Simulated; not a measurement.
## NdTl2P3 under compression: one row to predict

The structure comes from a generated guess, relaxed at this level; another structure or a mixture of phases may lie lower.

Method: DFT PBE, scalar-relativistic, plane waves, PAW, and for the lanthanide a 4f-in-core norm-conserving potential. Settings of the last relaxation (6-atom cell): 660 eV, 8×8×4 k points, Gaussian smearing of 0.10 eV, no spin polarisation.

```xyz
6
Lattice="4.1300 0.0000 0.0000 0.0000 4.1300 0.0000 0.0000 0.0000 8.2803" Properties=species:S:1:pos:R:3 pbc="T T T"
Nd    2.0650    2.0650    0.0000
Tl    2.0650    0.0000    5.2452
Tl    0.0000    2.0650    3.0351
P     2.0650    0.0000    2.1957
P     0.0000    2.0650    6.0846
P     0.0000    0.0000    0.0000
```

The cell was set to several volumes, with shape and atoms relaxed at each where symmetry leaves them free. Pressure is positive in compression, and energies count from the lowest row. No row has a gap on its mesh.

| row | V (Å³/atom) | P (GPa) | ΔE (meV/atom) |
| --- | --- | --- | --- |
| 1 | 20.715 | 8.50 | 63.8 |
| 2 | 21.421 | ? | ? |
| 3 | 22.127 | 3.31 | 13.3 |
| 4 | 22.834 | 1.45 | 3.0 |
| 5 | 23.540 | 0.00 | 0.0 |
| 6 | 24.246 | -1.05 | 2.4 |
| 7 | 24.952 | -1.73 | 8.7 |
| 8 | 25.894 | -2.22 | 20.2 |

Problem. Find B = −V·ΔP/ΔV from rows 4 and 6 and from rows 1 and 3, and from the two its slope B′ and its value B0 at zero pressure.

Solution. Rows 4 and 6 give −(22.834 + 24.246)/2 × (-1.05 − (1.45))/(24.246 − 22.834) = 41.7 GPa at a mean pressure of 0.20 GPa. Rows 1 and 3 give −(20.715 + 22.127)/2 × (3.31 − (8.50))/(22.127 − 20.715) = 78.7 GPa at a mean pressure of 5.91 GPa. So B′ = (78.7 − 41.7)/(5.91 − (0.20)) = 6.48 and B0 = 41.7 − 6.48 × (0.20) = 40.4 GPa. A third-order Birch–Murnaghan fit to all the energies gives B0 = 38.9 GPa and B′ = 9.2.

Problem. Estimate the pressure and energy of row 2.

Solution. From row 5, V0 = 23.540 × (1 + (0.00)/40.4) = 23.540 Å³/atom. Murnaghan's form P = (B0/B′)·[(V0/V)^B′ − 1] gives (40.4/6.48) × [(23.540/21.421)^6.48 − 1] = 5.25 GPa; the computed pressure is 5.65 GPa, so the estimate is off by -0.40 GPa. The work of compression from row 3, with the mean of the two pressures, gives ΔE = 13.3 + (5.25 + 3.31)/2 × (22.127 − 21.421)/160.2 × 1000 = 32.2 meV/atom (1 eV/Å³ = 160.2 GPa); the computed value is 32.8 meV/atom.

These runs have no spin–orbit coupling, which can matter for Tl. All volumes keep the k mesh of the relaxed cell. Symmetry constrained the relaxation, so the result can be a saddle point.

The lanthanide is trivalent by construction, without f bands, f moments or other valences.

Wall time of the runs with 6 atoms in the input, where recorded: PBE fixed-volume relaxation (7 runs), 2.1 to 3.2 min each; PBE cell relaxation (2 runs), 77 s to 4.3 min each. They ran on one thread of Arm Neoverse V2. Launch command: `dft run input.yaml --threads 1 --pin off --max-ram 2816MiB --backend cpu --events-out ev --progress --plain --runs-dir out`. Each time covers all that its run computed. The hosts were shared, and the program was a development build.
